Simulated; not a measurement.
The calculation used an electronic-structure code, DFT PBE, scalar-relativistic, plane waves, PAW. Settings: cutoff 420 eV, Γ-centred meshes spaced at most about 0.3 Å⁻¹, and about 0.25 Å⁻¹ or finer for metals (2π included), Gaussian smearing. No spin polarisation.

These are static total energies at zero pressure.

Two forms of W3C2 were relaxed alike.

1. Space group P6_3/mmc (No. 194), hexagonal, a = 2.939 Å, c = 15.561 Å. W on a site of symmetry 3m is surrounded by 3 C at 2.15 Å and 9 W at 2.92–2.94 Å; around W on a site of symmetry -6m2 lie 6 C at 2.19 Å and 6 W at 2.94 Å; around C lie 6 W at 2.15–2.19 Å.

2. Space group Immm (No. 71), orthorhombic, a = 3.005 Å, b = 4.328 Å, c = 8.986 Å. Around W on a site of symmetry mmm lie 4 C at 2.16 Å and 12 W at 2.98–3.10 Å; W on a site of symmetry mm2 is surrounded by 4 C at 2.16–2.17 Å, 1 W at 2.78 Å and 11 W at 2.98–3.14 Å; C has 6 W at 2.16–2.17 Å.

**Question.** Which would you expect to be lower, and how large is the difference?

**Answer.** They are level within the accuracy (under 1 meV/atom apart). Cell 1 has space group P6_3/mmc (No. 194), 11.6 Å³/atom and no gap on its mesh; cell 2 has space group Immm (No. 71), 11.7 Å³/atom and no gap. Counting C atoms around W (those within 1.25 times the shortest such distance or 1.15 times the sum of covalent radii, 1.27 where that leaves under three; a slash parts the counts of unlike sites), cell 1 has W 3/6 and cell 2 has W 4. Even the lower one lies +0.08 eV/atom against the reference forms of the elements (uncorrected), so neither is stable at this level. Origin: cell 1, invented; cell 2, invented, then shaken at random and relaxed again. Shaken at random and relaxed again, cell 1 came back. The lowest form computed isn't among them: it has the anti-corundum type, space group R-3c (No. 167), 11.8 Å³/atom and lies 8 meV/atom below the best shown.

For metals, differences of a few meV/atom aren't resolved. Spin–orbit coupling, which can matter for W, is left out. Cells without such a test can be saddle points. Some types were kept out of the candidates beforehand, so the set may lack a known form.
